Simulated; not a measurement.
The calculation used an electronic-structure code, DFT PBE, scalar-relativistic, plane waves, PAW. All cells share a 420 eV cutoff and Γ-centred k meshes spaced at most about 0.3 Å⁻¹ (about 0.25 or finer for metals, 2π included). Collinear spin in cells that started with moments and kept them past the coarse steps, no spin elsewhere.

All energies are static (0 K, no zero-point motion). All come from trial cells, and lower structures may exist.

**Question.** Which of these relaxed structures of FePb3O is the lowest in energy?
A.

```
Fe Pb O
1.0
     3.09252    0.00000    0.00000
     0.00000    3.09252    0.00000
     0.00000    0.00000   12.07322
Fe Pb O
1 3 1
Direct
  0.00000 0.00000 0.00000
  0.50000 0.50000 0.50000
  0.00000 0.00000 0.74836
  0.00000 0.00000 0.25164
  0.50000 0.50000 0.00000
```

B.

```
Fe Pb O
1.0
     4.94662    0.00000    0.00000
     0.00000    4.94662    0.00000
     0.00000    0.00000    4.94662
Fe Pb O
1 3 1
Cartesian
  0.0000 0.0000 0.0000
  2.4733 2.4733 0.0000
  0.0000 2.4733 2.4733
  2.4733 0.0000 2.4733
  2.4733 2.4733 2.4733
```

C.

```
Fe Pb O
1.0
     4.95188    0.00000    0.00000
     0.00000    4.95188    0.00000
     0.00000    0.00000    4.95188
Fe Pb O
1 3 1
Direct
  0.50000 0.50000 0.50000
  0.00000 0.50000 0.50000
  0.50000 0.00000 0.50000
  0.50000 0.50000 0.00000
  0.00000 0.00000 0.00000
```

**Answer.** A. It has space group P4/mmm (No. 123); the next, B, with the antiperovskite type, space group Pm-3m (No. 221), lies 276 meV/atom higher. Largest moments: A 3.3 μB, B 3.2 μB, C no spin. Counting Fe or Pb atoms around O (for each partner element, those within 1.25 times its shortest distance or 1.15 times the sum of covalent radii, where it is the nearest in units of that sum or under 1.3), the lowest has O 4 and the next has O 6.

These runs have no spin–orbit coupling, which can matter for Pb. No Hubbard U is applied to the 3d shell of Fe. Another magnetic order may lie lower. Trial moments died out on the coarse mesh in Pm-3m; another magnetic start might hold. Cells relaxed within their symmetry can be saddle points. Some structure types and database cells were kept out of the candidates from the start, so a known form may be missing.

Wall times with 5 atoms in the input, where recorded: PBE single point, 14 s; PBE cell relaxation (3 runs), 40 s to 3.7 min each. They ran on one thread of Arm Neoverse V2. Launch command: `dft run input.yaml --threads 1 --pin off --max-ram 2560MiB --backend cpu --events-out ev --progress --plain --runs-dir out`. The times give a sense of scale, and aren't a controlled comparison. The hosts were shared, and the program was a development build.
